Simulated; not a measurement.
# CuI: a single-point run

Aim: a sound single-point run of CuI. The structure is shown as the input types it. The cell is built on a prototype (rocksalt) and needn't be the phase found in nature.

Computed with an electronic-structure code (density functional or hybrid calculation with the settings of its input, plane waves (as first typed), unless a step's input says otherwise).

5 further runs of the same task are left out: 1 for a known fault of the program, 4 that didn't finish.

## 1. Starting point

Symmetry: Fm-3m, No. 225, cubic system. The conventional cell has a = 5.712 Å, b = 5.712 Å, c = 5.712 Å, α = 90.00°, β = 90.00°, γ = 90.00°. Cu (site symmetry m-3m) is surrounded by 6 I at 2.86 Å. I (site symmetry m-3m) has 6 Cu at 2.86 Å as nearest neighbours.

Coordinates:

```
Cu I
1.0
     0.00000    2.85611    2.85611
     2.85611    0.00000    2.85611
     2.85611    2.85611    0.00000
Cu I
1 1
Direct
  0.00000 0.00000 0.00000
  0.50000 0.50000 0.50000
```

## 2. Running it

Input file input.yaml:

```yaml
crystal:
  lattice:
    - [0.0, 2.8561103477, 2.8561103477]
    - [2.8561103477, 0.0, 2.8561103477]
    - [2.8561103477, 2.8561103477, 0.0]
  atoms:
    - { symbol: Cu, position: [0.0, 0.0, 0.0] }
    - { symbol: I, position: [0.5, 0.5, 0.5] }
kpoints:
  mp_grid: { grid: [6, 6, 6] }
hamiltonian:
  xc: pbe
scf:
  occupations: { method: fermi_dirac, width: 0.02 }
  n_extra_bands: 4
  mixing: { beta: 0.005 }
  max_iter: 96
output:
  forces: true
  stress: true
  eigenvalues: true
```

Launch:

```
> dft run input.yaml --threads 4 --pin off --max-ram 3686MiB --backend cpu --events-out ev --progress --plain --runs-dir out
```

What happens when this is run?

The program finished normally. That alone doesn't make the input a sound one.

The suspect setting: scf.mixing.beta is 0.005. What could go wrong: mixing too weak. Here it converged all the same; such a setting changes the road, not the converged state.

Run again and compare: delete scf.mixing.beta (the default then holds).

Of two timed runs behind this (inputs of 2 atoms), the shorter took 0.39 s of wall time and the longer 0.46 s, on 4 threads (processor not recorded). For example: PBE single point, 0.39 s. The program was a development build.
